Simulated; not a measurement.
Zn started in the widest void in zincblende InP, 65 atoms, charge 0

The calculation used DFT, PBEsol, PAW, plane waves.

Command:

```sh
dft run in.yaml --threads 8 --pin off --max-ram 118750MiB --runs-dir r --events-out ev --progress --plain --backend cuda --devices 0, --max-vram 170GiB
```

The input less its lattice and atoms:

```yaml
crystal:
  symmetry: { detect: false }
kpoints:
  mp_grid: { grid: [1, 1, 1], shift: [0.25, 0.25, 0.25] }
hamiltonian:
  xc: pbesol
scf:
  occupations: { method: fermi_dirac, width: 0.01 }
relax:
  f_tol: 0.03
  max_steps: 80
  escape_saddle: false
  adjacent_minimum: "off"
output:
  forces: true
  eigenvalues: true
  populations: true
```

Start:

```xyz
65
Lattice="11.7560 0.0000 0.0000 0.0000 11.7560 0.0000 0.0000 0.0000 11.7560" Properties=species:S:1:pos:R:3 pbc="T T T"
In   11.7408    0.0343   11.7513
In    0.0270   11.7544    5.8641
In    0.0055    5.8884   11.7429
In   11.7406    5.8722    5.8742
In    5.8947   11.7515   11.7502
In    5.8794    0.0248    5.8697
In    5.8880    5.8682    0.0033
In    5.8779    5.8590    5.9211
In    2.9802    2.9350    0.0086
In    2.9267    2.9410    5.8247
In    2.9842    8.8193   11.7258
In    2.9364    8.8130    5.9120
In    8.8412    2.9294    0.0188
In    8.8113    2.9790    5.8548
In    8.8099    8.7685   11.7388
In    8.8367    8.8288    5.8878
In    2.9289    0.0073    2.9771
In    2.9500    0.0279    8.7791
In    2.9441    5.8919    2.9129
In    2.9505    5.8540    8.8227
In    8.7973   11.7242    2.9375
In    8.8080    0.0039    8.8217
In    8.8004    5.8999    2.9072
In    8.7808    5.8678    8.8312
In   11.7356    2.9177    2.9897
In    0.0447    2.9280    8.8142
In   11.7469    8.8184    2.9319
In   11.7109    8.8435    8.8042
In    5.9165    2.9415    2.9145
In    5.8525    2.9313    8.7882
In    5.8547    8.8115    2.9355
In    5.8571    8.7953    8.8085
P     1.4749    1.4921    1.5015
P     1.4678    1.4652    7.3211
P     1.4510    7.3575    1.4724
P     1.4649    7.3698    7.3376
P     7.3324    1.4611    1.4920
P     7.3391    1.4663    7.3198
P     7.3755    7.3527    1.4718
P     7.3422    7.3285    7.3630
P     4.4250    4.4456    1.4707
P     4.3823    4.3878    7.3572
P     4.3753   10.2886    1.4456
P     4.4003   10.3035    7.3422
P    10.3005    4.3912    1.4496
P    10.3106    4.3866    7.3520
P    10.2755   10.2844    1.5287
P    10.2754   10.2654    7.3557
P     4.3841    1.4508    4.4297
P     4.3995    1.4628   10.3116
P     4.4485    7.3167    4.3530
P     4.4100    7.3667   10.3142
P    10.3061    1.4478    4.3966
P    10.3314    1.4729   10.3155
P    10.2708    7.2979    4.4230
P    10.2948    7.3785   10.2761
P     1.4687    4.3497    4.4091
P     1.4636    4.3767   10.3143
P     1.4773   10.2692    4.4142
P     1.4883   10.2970   10.2555
P     7.3540    4.4108    4.4054
P     7.3192    4.4338   10.3243
P     7.3499   10.3006    4.4117
P     7.3392   10.2775   10.2580
Zn    4.4155    4.4289    4.3978
```

Steps:

```csv
step,energy less the first (eV),largest force component (eV/Å)
start,0.000,1.143
1,-0.654,0.414
2,-0.775,0.053
3,-0.778,0.032
4,-0.781,0.018
5,-0.782,0.018
6,-0.783,0.011
```

A structure on the way, about -0.65 eV from the start:

```xyz
65
Lattice="11.7560 0.0000 0.0000 0.0000 11.7560 0.0000 0.0000 0.0000 11.7560" Properties=species:S:1:pos:R:3 pbc="T T T"
In    0.0087    0.0043   11.7494
In   11.7419   11.7421    5.8689
In   11.7360    5.8662   11.7449
In   11.7087    5.8991    5.9044
In    5.8734   11.7178   11.7335
In    5.9053   11.7209    5.9014
In    5.9125    5.8669   11.7088
In    5.9447    5.9363    5.9520
In    2.9291    2.9158   11.7381
In    2.8541    2.8822    5.8987
In    2.9439    8.8518   11.7305
In    2.9151    8.8361    5.9062
In    8.8613    2.9466   11.7453
In    8.8703    2.9287    5.8926
In    8.8310    8.8031   11.7541
In    8.8520    8.8443    5.8717
In    2.9238   11.7263    2.9326
In    2.9257   11.7120    8.8482
In    2.8483    5.9711    2.8418
In    2.9229    5.8849    8.8664
In    8.8472   11.7026    2.9269
In    8.8173   11.7493    8.8203
In    8.8373    5.9100    2.9248
In    8.8398    5.8825    8.8435
In   11.7221    2.9296    2.9398
In   11.7406    2.9341    8.8451
In   11.7278    8.8552    2.9135
In    0.0074    8.8262    8.8159
In    5.9685    2.8533    2.8474
In    5.8849    2.9220    8.8564
In    5.8597    8.8502    2.9518
In    5.8853    8.8361    8.8495
P     1.4654    1.4609    1.4716
P     1.4284    1.4203    7.4031
P     1.4102    7.4231    1.3880
P     1.4683    7.3211    7.3643
P     7.4250    1.3939    1.3917
P     7.3611    1.4780    7.3606
P     7.3260    7.3624    1.4671
P     7.3997    7.4059    7.3858
P     4.4121    4.4139    1.4142
P     4.3867    4.3948    7.4061
P     4.4142   10.2893    1.4675
P     4.4251   10.2688    7.3670
P    10.2789    4.4290    1.4825
P    10.2744    4.4166    7.3962
P    10.2866   10.2852    1.3935
P    10.2998   10.3037    7.3509
P     4.4294    1.4079    4.4079
P     4.4098    1.4417   10.2828
P     4.3579    7.4049    4.4294
P     4.4144    7.3525   10.2925
P    10.2657    1.4436    4.4078
P    10.2651    1.4385   10.2727
P    10.2962    7.3818    4.3973
P    10.3046    7.3453   10.2820
P     1.3976    4.4494    4.4115
P     1.4579    4.4135   10.2912
P     1.4490   10.2701    4.4108
P     1.4311   10.2771   10.3046
P     7.4111    4.3834    4.3955
P     7.3862    4.3758   10.2670
P     7.3592   10.2683    4.4156
P     7.3758   10.2782   10.3045
Zn    4.4098    4.4326    4.3753
```

End:

```xyz
65
Lattice="11.7560 0.0000 0.0000 0.0000 11.7560 0.0000 0.0000 0.0000 11.7560" Properties=species:S:1:pos:R:3 pbc="T T T"
In    0.0151    0.0130    0.0139
In   11.7164   11.7144    5.8631
In   11.7156    5.8613   11.7154
In   11.7519    5.8843    5.8859
In    5.8634   11.7128   11.7144
In    5.8860   11.7506    5.8856
In    5.8860    5.8832   11.7531
In    5.8557    5.8546    5.8565
In    2.9574    2.9550    0.0177
In    2.8524    2.8521    6.0226
In    2.9505    8.8526   11.7397
In    2.9371    8.8525    5.8873
In    8.8550    2.9487   11.7396
In    8.8538    2.9357    5.8865
In    8.8125    8.8096    0.0034
In    8.8077    8.8057    5.8780
In    2.9569    0.0163    2.9565
In    2.9496   11.7388    8.8531
In    2.8501    6.0231    2.8518
In    2.9374    5.8857    8.8541
In    8.8550   11.7373    2.9495
In    8.8126    0.0022    8.8116
In    8.8533    5.8855    2.9372
In    8.8074    5.8768    8.8072
In    0.0177    2.9549    2.9568
In   11.7417    2.9474    8.8527
In   11.7408    8.8521    2.9488
In    0.0042    8.8109    8.8118
In    6.0277    2.8464    2.8490
In    5.8873    2.9352    8.8536
In    5.8870    8.8516    2.9375
In    5.8790    8.8049    8.8069
P     1.4808    1.4791    1.4805
P     1.3882    1.3855    7.4144
P     1.3869    7.4144    1.3856
P     1.4817    7.3475    7.3491
P     7.4184    1.3828    1.3843
P     7.3495    1.4799    7.3488
P     7.3493    7.3476    1.4813
P     7.3250    7.3226    7.3240
P     4.4257    4.4228    1.4888
P     4.3856    4.3839    7.4140
P     4.4089   10.3002    1.4693
P     4.4160   10.2950    7.3621
P    10.3020    4.4068    1.4695
P    10.2970    4.4134    7.3622
P    10.2882   10.2856    1.4526
P    10.2665   10.2645    7.3536
P     4.4264    1.4863    4.4244
P     4.4087    1.4677   10.3016
P     4.3849    7.4120    4.3853
P     4.4162    7.3603   10.2970
P    10.3020    1.4677    4.4082
P    10.2884    1.4519   10.2869
P    10.2971    7.3608    4.4149
P    10.2665    7.3522   10.2655
P     1.4873    4.4242    4.4248
P     1.4699    4.4065   10.3018
P     1.4697   10.3003    4.4081
P     1.4538   10.2861   10.2871
P     7.4131    4.3830    4.3846
P     7.3625    4.4138   10.2967
P     7.3624   10.2951    4.4153
P     7.3546   10.2637   10.2652
Zn    4.3158    4.3095    4.3073
```

Self-consistency was reached.

Time: 6.2 s of wall time on one NVIDIA GB200 with 8 processor threads, on a host shared with other runs; peak host memory 2 GiB.

(1) How much energy did the relaxation gain, and which atom moved most?

Answers

(1) 0.78 eV in 6 steps, from a start with small random displacements (neighbours that lie too close to an added atom are first pushed off); atom 10 (In) moved 0.23 Å, the median atom 0.05 Å (drift of the whole cell removed).
